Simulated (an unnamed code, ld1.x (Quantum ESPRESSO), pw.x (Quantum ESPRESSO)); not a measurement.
**Equation-of-state test of one PAW potential (magnesium (Mg))**

ld1.x (Quantum ESPRESSO) 7.5 input, shortened:

```
&input
   title='Mg', zed=12., rel=1, dft='PBESOL', iswitch=3,
   config='[Ne] 3s2 3p0 3d-2'
 /
 &inputp
   pseudotype=3, lpaw=.true., tm=.true., lloc=-2, rcloc=1.75,
   nlcc=.true., new_core_ps=.true.,
   which_augfun='BESSEL', rmatch_augfun=1.00
 /
5
3S  1  0   2.00   0.00  1.85  2.40  0.0
3S  1  0   0.00   0.55  1.85  2.40  0.0
2P  2  1   6.00   0.00  1.05  1.45  0.0
3P  3  1   0.00   0.00  1.05  1.45  0.0
3D  3  2  -2.00   0.25  1.65  2.00  0.0
 &test
   configts(1)='2p6 3s2 3p0'
 /
```

Atomic tests: cutoffs needed: 35 Ry and 70 Ry (the cutoffs (Ry, on a coarse ladder) from which the occupation-weighted sum of valence levels, in a spherical-Bessel basis at the reference potential, stays within 10 and 1 mRy of its value at 400 Ry) The cutoffs count occupied waves only; the empty 3p level needs 50 Ry at the loose tolerance.; ghost test: no extra level below or beside the all-electron valence levels (s, p, d, f tested) (spherical-Bessel basis up to 400 Ry, 20 bohr box); configuration tests: test run stopped at test 1 of 7 (negative rho).

Crystal test: bcc Mg in pw.x 7.5, no spin, 13³ k-points, Fermi–Dirac smearing 0.01 Ry, cutoffs 85/680 Ry. The reference is all-electron LAPW (unnamed code) with the same functional, mesh and smearing; V0 and B0 come from Birch–Murnaghan fits to the pressures at five volumes. Errors are pseudo minus all-electron; Δ is the rms difference of the E(V) curves that follow from these fits, minima aligned, over ±6 % about the mean V0. Mesh and smearing are coarse, so the numbers serve the comparison and aren't converged zero-temperature values; the lattice is a test structure that the element need not adopt.

All-electron: a0 = 3.559 Å (V0 = 22.55 Å³/atom), B0 = 36.1 GPa.

**Question.** How far does the potential miss the all-electron equation of state?

**Answer.** converged, but broken (pressure over 100 GPa off). The pressure does not cross zero within the volumes sampled, so no fit is given. Atomic configuration tests: test run stopped at test 1 of 7 (negative rho). A pressure error of this size marks a broken potential; the numbers have no physical meaning.

| V (Å³/atom) | P all-electron (GPa) | P pseudo (GPa) |
| --- | --- | --- |
| 21.324 | 2.25 | 159.64 |
| 21.885 | 1.14 | 156.12 |
| 22.446 | 0.16 | 146.79 |
| 23.007 | -0.70 | 141.06 |
| 23.568 | -1.46 | 135.44 |

**Question.** At the middle volume, how do free energy and pressure move when the wave cutoff is lowered (ecutrho held at 680 Ry)?

**Answer.**

```json
{"cutoff (Ry)": "38", "shift of F (meV/atom)": "+597.8", "shift of P (GPa)": "+0.57"}
{"cutoff (Ry)": "51", "shift of F (meV/atom)": "+219.7", "shift of P (GPa)": "-4.47"}
{"cutoff (Ry)": "68", "shift of F (meV/atom)": "+5.5", "shift of P (GPa)": "-0.07"}
```

The run at the middle volume (84 k-points, 8 iterations) took about 28 s on one core of a shared host (Neoverse-V2, 96 threads, 371 GiB, load 54).
